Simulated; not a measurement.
# MgO₂ and its competing phases

All numbers below come from DFT PBE, scalar-relativistic, plane waves, PAW. Settings: cutoff 420 eV, Γ-centred meshes spaced at most about 0.3 Å⁻¹ (2π included), Gaussian smearing. No spin polarisation.

Formation energies are uncorrected and refer to the elements' standard structures at the same level (O₂ as a molecule).

These are static total energies at zero pressure.

The competitors are the elements and 2 reference phases of this chemical system (from databases or known types: MgO, MgO2), relaxed at the same level; other known phases may be missing.

The candidate was reached from: a cell proposed by chemical analogy.

```cif
data_structure
_symmetry_space_group_name_H-M 'P 1'
_symmetry_Int_Tables_number 1
_cell_length_a 4.8956
_cell_length_b 4.8956
_cell_length_c 4.8956
_cell_angle_alpha 90.000
_cell_angle_beta 90.000
_cell_angle_gamma 90.000
_cell_volume 117.33
loop_
_atom_site_label
_atom_site_type_symbol
_atom_site_fract_x
_atom_site_fract_y
_atom_site_fract_z
_atom_site_occupancy
Mg1 Mg 0.00000 0.00000 0.00000 1
Mg2 Mg 0.00000 0.50000 0.50000 1
Mg3 Mg 0.50000 0.00000 0.50000 1
Mg4 Mg 0.50000 0.50000 0.00000 1
O1 O 0.08850 0.58850 0.91150 1
O2 O 0.91150 0.41150 0.08850 1
O3 O 0.58850 0.91150 0.08850 1
O4 O 0.41150 0.08850 0.91150 1
O5 O 0.91150 0.08850 0.58850 1
O6 O 0.08850 0.91150 0.41150 1
O7 O 0.58850 0.58850 0.58850 1
O8 O 0.41150 0.41150 0.41150 1
```

Problem. Into what would it decompose?

Solution. Its formation energy is -1.678 eV/atom. The lowest competing mixture at this composition is this:

```csv
phase,space group,source,share of atoms,ΔE_f (eV/atom)
O₂ gas,-,element,0.3333,0.000
MgO,Fm-3m (No. 225),Materials Project,0.6667,-2.685
```

The mixture lies at -1.790 eV/atom, and the candidate lies 112 meV/atom above it. The same end was reached from a Materials Project cell. At finite temperature the entropy of the gas favours decomposition further. Checks: no imaginary mode at Γ (other wave vectors untested). It has the pyrite type. It holds O–O pairs (shortest 1.50 Å, as in peroxide).
